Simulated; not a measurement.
All numbers below come from an electronic-structure code, DFT PBE, scalar-relativistic, plane waves, PAW. Cutoff 420 eV, Γ-centred meshes of about 0.25 Å⁻¹ or finer for metals and 0.3 Å⁻¹ for insulators (2π included), Gaussian smearing. No spin polarisation.

All energies are static (0 K, no zero-point motion).

Two forms of La2Nb3 were relaxed alike.

A.

Space group P-6m2 (No. 187). a = 5.264 Å, b = 5.264 Å, c = 5.616 Å, α = 90.00°, β = 90.00°, γ = 120.00°
```tsv
atom	site	symmetry	x	y	z
La	1a	-6m2	0.0000	0.0000	0.0000
La	1d	-6m2	0.3333	0.6667	0.5000
Nb	2i	3m.	0.6667	0.3333	0.2891
Nb	1b	-6m2	0.0000	0.0000	0.5000
```

B.

Space group Cmmm (No. 65). a = 7.057 Å, b = 11.669 Å, c = 3.115 Å, α = 90.00°, β = 90.00°, γ = 90.00°
| atom | site | symmetry | x | y | z |
| --- | --- | --- | --- | --- | --- |
| La | 4e | ..2/m | 0.2500 | 0.2500 | 0.0000 |
| Nb | 2c | mmm | 0.5000 | 0.0000 | 0.5000 |
| Nb | 4g | 2mm | 0.1784 | 0.0000 | 0.0000 |

Question: Which would you expect to be lower, and how large is the difference?

Answer: A is lower, by 41 meV/atom. A has space group P-6m2 (No. 187), 27.0 Å³/atom and no gap on its mesh; B has space group Cmmm (No. 65), 25.7 Å³/atom and no gap. Counting all near atoms (those within 1.25 times the shortest distance at each site; a plus sign parts nearer from farther groups; a slash parts the counts of unlike sites), A has La 2+6/9, Nb 1/11 and B has La 4+2, Nb 4+2/7. The lower one is the more open, so pressure narrows the difference. Even the lower one lies +0.62 eV/atom against the reference forms of the elements (uncorrected), so neither is stable at this level. In A, La on its first site is surrounded by 2 Nb at 2.81 Å, 6 Nb at 3.45 Å and 6 La at 4.14 Å; La on its second site has 3 Nb at 3.04 Å, 6 Nb at 3.26 Å and 6 La at 4.14 Å; Nb on a site of symmetry 3m has 1 Nb at 2.37 Å, 4 Nb at 3.25–3.26 Å and 6 La at 3.26–3.45 Å; 1 more site not described. In B, La has 2 Nb at 2.96 Å, 2 La at 3.12 Å, 2 La at 3.53 Å and 4 Nb at 3.75 Å; Nb on a site of symmetry mmm has 4 Nb at 2.75 Å, 2 Nb at 3.12 Å and 8 La at 3.75 Å; Nb on a site of symmetry 2mm is surrounded by 1 Nb at 2.52 Å, 2 Nb at 2.75 Å, 2 La at 2.96 Å and 2 Nb at 3.12 Å. Both come from trial cells of a structure search, whose lowest cell (Pm, 26.0 Å³/atom) lies 172 meV/atom below the lower of the two.

A magnetic state wasn't ruled out in cells without spin, among them P-6m2. Trial moments fell under 0.15 μB along the way in P-6m2 and Cmmm; another start might hold them. Cells relaxed within their symmetry can be saddle points. Some candidate types were left out of the draw beforehand, so a known form may be missing.

Wall-clock times, where recorded: PBE single point (2 runs, 5 atoms), 50 to 69 s each on one thread; PBE cell relaxation (3 runs, 5 to 10 atoms), 79 s to 10 min each on 1 to 4 threads. They ran on Arm Neoverse V1. Launch command of the longest: `dft run input.yaml --threads 4 --pin off --max-ram 10240MiB --backend cpu --events-out ev --progress --plain --runs-dir out`. This isn't a like-for-like benchmark. The hosts were shared with other jobs. The program was a development build.
